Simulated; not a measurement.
Here is an unrelaxed guess for Co₃Si₄Ni.

```xyz
8
Lattice="3.1225 0.0000 0.0000 0.0000 6.7545 0.0000 0.0000 0.0000 4.8466" Properties=species:S:1:pos:R:3 pbc="T T T"
Co    1.5613    1.6886    1.6683
Co    1.5613    5.0658    1.6683
Co    0.0000    3.3772    3.1783
Si    1.5613    1.6886    4.0823
Si    1.5613    5.0658    4.0823
Si    0.0000    0.0000    0.7643
Si    0.0000    3.3772    0.7643
Ni    0.0000    0.0000    3.1783
```

Method: DFT PBE, scalar-relativistic, plane waves, PAW. Cutoff 420 eV; k points 6×4×4 on the computed 8-atom cell (Γ-centred); Gaussian smearing, width 0.10 eV; collinear spin from starting moments 3.0 3.0 3.0 0.0 0.0 0.0 0.0 2.0 μB.

Energies over the elements count from the elements' standard structures at the same level, with no fitted energy shifts.

Q: What does a single point on this coarse mesh give?

A: The pressure is -16.5 GPa (the mean over three directions, positive in compression), the largest force is 0.70 eV/Å, and the energy is −0.34 eV/atom against the elements. The shortest distance is 2.41 Å.

Q: Is it a good guess?

A: A fair one: relaxing gains about 0.10 eV/atom (the start's value is from the coarse mesh, so the gain is rough) in 10 ionic steps and ends at −0.44 eV/atom on the finer mesh. The symmetry stays Pmm2 (No. 25). The volume per atom shrinks by 11.1 %, from 12.8 to 11.4 Å³. The shortest distance goes from 2.41 Å (Co–Si and Si–Ni) to 2.34 Å (Co–Si). Conventional cell: a = 2.826 Å, b = 6.740 Å, c = 4.770 Å. Co on a site of symmetry m is surrounded by 6 Si at 2.35–2.42 Å, 2 Ni at 2.69 Å and 4 Co at 2.71–2.83 Å; around Si on a site of symmetry m lie 4 Co at 2.34–2.42 Å, 2 Ni at 2.38 Å and 6 Si at 2.66–2.83 Å; around Ni lie 6 Si at 2.37–2.40 Å, 4 Co at 2.69 Å and 2 Ni at 2.83 Å; 3 more sites not described.

The last run used collinear spin, a 14×6×8 mesh (in the run's order of axes) for its 8-atom cell and Gaussian smearing of 0.10 eV. Another magnetic order may lie lower. The relaxation can't lower the symmetry of the start, and the grade says only how near the guess is to its own end. A structure relaxed within its symmetry needn't be a true minimum.

Wall times with 8 atoms in the input, where recorded: PBE single point, 41 s; PBE cell relaxation (2 runs), 3.1 to 8.2 min each. They ran on 4 threads of Intel Xeon at 2.5 GHz (Skylake/Cascade Lake). Launch command: `dft run input.yaml --threads 4 --pin off --max-ram 8192MiB --backend cpu --events-out ev --progress --plain --runs-dir out`. This isn't a like-for-like benchmark. The hosts were shared, so the times are rough. The program was a development build.
